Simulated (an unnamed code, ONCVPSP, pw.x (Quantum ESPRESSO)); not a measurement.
# Equation-of-state test of one ONCV potential (magnesium (Mg))

```json
{"Element": "magnesium (Mg)", "Generator": "ONCVPSP 4.0.1", "Type": "optimised norm-conserving Vanderbilt (ONCV)", "Functional": "LDA (Perdew-Wang 92)", "Relativity": "scalar-relativistic", "Frozen core": "[Ne]", "Valence charge": "2", "Reference configuration": "3s2", "Partial waves": "3s: rc 2.60 bohr, ncon 5, nbas 9, qcut 2.2 1/bohr, 1 projector; p scattering state at 0.19 Ha: rc 2.80 bohr, ncon 3, nbas 8, qcut 2.5 1/bohr, 1 projector; d scattering state at 0.03 Ha: rc 2.05 bohr, ncon 4, nbas 9, qcut 4.5 1/bohr, 1 projector", "Local potential": "polynomial inside 1.45 bohr (lpopt 1, dvloc0 2 Ha)", "Core correction": "polynomial model core, fcfact 0.45"}
```

In the p channel the program set the typed energies aside and used 0.050 Ha.

Crystal test: diamond Mg in pw.x 7.5, no spin, 8³ k-points, Fermi–Dirac smearing 0.01 Ry, cutoffs 65/260 Ry. The lattice is a test structure that the element need not adopt, and mesh and smearing are coarse.

pw.x input:

```
&control
  calculation='scf', prefix='x', pseudo_dir='./', outdir='./tmp', tstress=.true., disk_io='low'
/
&system
  ibrav=0, nat=2, ntyp=1, ecutwfc=65, ecutrho=260, nbnd=9,
  occupations='smearing', smearing='fd', degauss=0.01
/
&electrons
  conv_thr=1e-09, mixing_beta=0.4, electron_maxstep=70
/
ATOMIC_SPECIES
Mg 1.0 Mg.UPF
CELL_PARAMETERS angstrom
  0.00000000 3.35064219 3.35064219
  3.35064219 0.00000000 3.35064219
  3.35064219 3.35064219 0.00000000
ATOMIC_POSITIONS crystal
Mg 0.0000 0.0000 0.0000
Mg 0.2500 0.2500 0.2500
K_POINTS automatic
8 8 8 0 0 0
```

```bash
pw.x < Mg.scf.in > Mg.scf.out
```

Question: How does the run end?

Answer: It converges; the pressure is -0.18 GPa against -0.01 GPa from all-electron LAPW.  The log shows:

```
     kinetic-energy cutoff     =      65.0000  Ry
     charge density cutoff     =     260.0000  Ry
     scf convergence threshold =      1.0E-09
     Exchange-correlation= SLA  PW   NOGX NOGC
     number of k points=    29  Fermi-Dirac smearing, width (Ry)=  0.0100
     iteration #  1     ecut=    65.00 Ry     beta= 0.40
     total energy              =      -5.77154643 Ry
     estimated scf accuracy    <       0.00374836 Ry
     iteration #  2     ecut=    65.00 Ry     beta= 0.40
     total energy              =      -5.77133782 Ry
     estimated scf accuracy    <       0.00108582 Ry
     iteration #  3     ecut=    65.00 Ry     beta= 0.40
     total energy              =      -5.77142491 Ry
     estimated scf accuracy    <       0.00003017 Ry
     iteration #  4     ecut=    65.00 Ry     beta= 0.40
     total energy              =      -5.77142658 Ry
     estimated scf accuracy    <       0.00000015 Ry
     [... 3 iterations left out ...]
     iteration #  8     ecut=    65.00 Ry     beta= 0.40
     total energy              =      -5.77142665 Ry
     estimated scf accuracy    <       0.00000019 Ry
     iteration #  9     ecut=    65.00 Ry     beta= 0.40
     total energy              =      -5.77142668 Ry
     estimated scf accuracy    <       0.00000003 Ry
     iteration # 10     ecut=    65.00 Ry     beta= 0.40
     total energy              =      -5.77142667 Ry
     estimated scf accuracy    <       0.00000004 Ry
     iteration # 11     ecut=    65.00 Ry     beta= 0.40
     the Fermi energy is     0.7474 ev
!    total energy              =      -5.77142668 Ry
     estimated scf accuracy    <          6.8E-11 Ry
     smearing contrib. (-TS)   =      -0.00543521 Ry
     The total energy is F=E-TS. E is the sum of the following terms:
     one-electron contribution =       1.52758902 Ry
     hartree contribution      =       0.11302082 Ry
     xc contribution           =      -4.00358708 Ry
     ewald contribution        =      -3.40301423 Ry
     convergence has been achieved in  11 iterations
          total   stress  (Ry/bohr**3)                   (kbar)     P=       -1.85
```

Time and hardware: one of the runs behind this, made with ONCVPSP, took 1.9 s of wall time on one thread of Intel Xeon 6975P-C. Command: `oncvpsp.x < Mg.dat > Mg.out`. The host was shared with other jobs.
